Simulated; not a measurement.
## A trial form of Ge₂As

Method: DFT PBE, scalar-relativistic, plane waves, PAW. Cutoff 420 eV, Gaussian smearing, Γ-centred meshes. Cell and atoms relax first on a coarse mesh, the cell is then made exact in the group found at 0.06 to 0.08 Å, and last on a converged mesh; the steps can't lower the symmetry of their start. No spin polarisation.

The guess for Ge₂As was proposed by analogy with related compounds (Imma, No. 74). Its size is a guess.

```
Ge As
1.0
    -1.95000    5.85000    2.75000
     1.95000   -5.85000    2.75000
     1.95000    5.85000   -2.75000
Ge As
4 2
Direct
  0.54170 0.12500 0.41670
  0.45830 0.87500 0.58330
  0.20830 0.12500 0.08330
  0.79170 0.87500 0.91670
  0.87500 0.12500 0.75000
  0.12500 0.87500 0.25000
```

The zero of energy is the elements' standard structures at the same level; no fitted shifts are applied.

Task: Which structure results?

Result: The symmetry stays Imma (No. 74). The volume per atom grows by 13.6 %, from 20.9 to 23.8 Å³. The shortest distance goes from 2.39 Å (Ge–As, As–As and Ge–Ge) to 2.52 Å (Ge–As). Conventional cell: a = 4.794 Å, b = 11.774 Å, c = 5.052 Å. Ge has 1 As at 2.52 Å and 3 Ge at 2.52–2.61 Å; As is surrounded by 2 Ge at 2.52 Å and 2 As at 2.53 Å.

```yaml
crystal:
  lattice:
    - [-2.39675, 5.88694, 2.52613]
    - [2.39675, -5.88694, 2.52613]
    - [2.39675, 5.88694, -2.52613]
  atoms:
    - { symbol: Ge, position: [0.56275, 0.14861, 0.41413] }
    - { symbol: Ge, position: [0.43725, 0.85139, 0.58587] }
    - { symbol: Ge, position: [0.23448, 0.14861, 0.08587] }
    - { symbol: Ge, position: [0.76552, 0.85139, 0.91413] }
    - { symbol: As, position: [0.92035, 0.17035, 0.75000] }
    - { symbol: As, position: [0.07965, 0.82965, 0.25000] }
```

Task: Give its energy and gap.

Result: The energy over the elements is +0.11 eV/atom and the gap on the 10×10×10 mesh of the 6-atom cell is 0 eV (a metal).

It can't be a ground state, since the elements alone are lower.

The last run used Gaussian smearing of 0.10 eV. The reference form of As is held partly by dispersion forces, which this level lacks. A structure relaxed within its symmetry needn't be a true minimum. Another cell of the same search, in R-3m, lies 103 meV/atom lower, so this cell isn't the stable form at this level.

Run times: 3 of the runs behind this (PBE cell relaxation; inputs of 6 atoms) needed 5.7 to 20 min of wall time each, on one thread of Intel Xeon at 2.5 GHz (Skylake/Cascade Lake). Launch command: `dft run input.yaml --threads 1 --pin off --max-ram 2560MiB --backend cpu --events-out ev --progress --plain --runs-dir out`. The hosts were shared, so the times are rough. The program was a development build.
